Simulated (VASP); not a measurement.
Runs of VASP 6.6.1 on AlP. It takes space group F-43m (No. 216, cubic). The conventional cell has a = 5.473 Å, b = 5.473 Å, c = 5.473 Å, α = 90.00°, β = 90.00°, γ = 90.00°. Al (site symmetry -43m) has 4 P at 2.37 Å as nearest neighbours. P (site symmetry -43m) is surrounded by 4 Al at 2.37 Å. The cell was built by a generator and isn't the measured one.

| task | level | spin | cell | k mesh | cutoff (eV) | grid for exact exchange (PRECFOCK) | exchange at q = 0 | screening parameter | gap on the mesh (eV) | pressure (GPa) | largest force (eV/Å) |
| --- | --- | --- | --- | --- | --- | --- | --- | --- | --- | --- | --- |
| relaxation of cell and atoms | PBE | off | relaxed | 6 × 5 × 6 | 600 | - | - | - | 1.57 | 0.0 | - |
| band structure | PBE0 | off | Imm2, 20.87 Å³/atom | 5 × 4 × 5 | 520 | Fast | truncated | - | (b) | -1.8 | 0.14 |
| electrostatic potential | PBE | off | Imm2, 20.87 Å³/atom | 6 × 5 × 6 | 520 | - | - | - | 1.56 | 0.0 | 0.14 |
| band structure | PBE | off | Imm2, 20.87 Å³/atom | 6 × 5 × 6 | 520 | - | - | - | 1.56 | 0.0 | 0.14 |
| band structure | PBE | non-collinear, zero start, SOC | Imm2, 20.87 Å³/atom | 6 × 5 × 6 | 520 | - | - | - | - | 0.0 | 0.14 |
| band structure | HSE06 | off | Imm2, 20.87 Å³/atom | 5 × 4 × 5 | 520 | Fast | - | 0.2 1/A | 2.26 | (a) | 0.14 |

Alike in all rows: potentials or basis VASP PAW PBE potentials, release 64 (Al, P); smearing gaussian 0.02 eV.

**Question.** Fill in the values left out.

**Answer.** (a) -1.7; (b) 2.92.

Caveats: an odd mesh through Γ misses points on the zone boundary, where band edges often lie (some runs); the PAW data sets were made with another functional, which shifts forces and pressure a little (some runs); the run breaks the cell's symmetry a little (some runs).

Cost: 6 timed runs behind this (inputs of 4 atoms) needed 8.7 s to 8.8 min of wall time each (median 75 s), on 4 MPI ranks of AMD EPYC 9R45 (Zen 5). Among them: PBE cell relaxation, 19 s; PBE band structure, 26 s; PBE band structure with spin-orbit coupling, 2.1 min; PBE0 band structure, 8.5 min; HSE06 band structure, 8.8 min. Launch command of the longest: `mpirun -np 4 vasp_std > vasp.out`. The times give a sense of scale, and aren't a controlled comparison. The hosts were shared with other jobs.
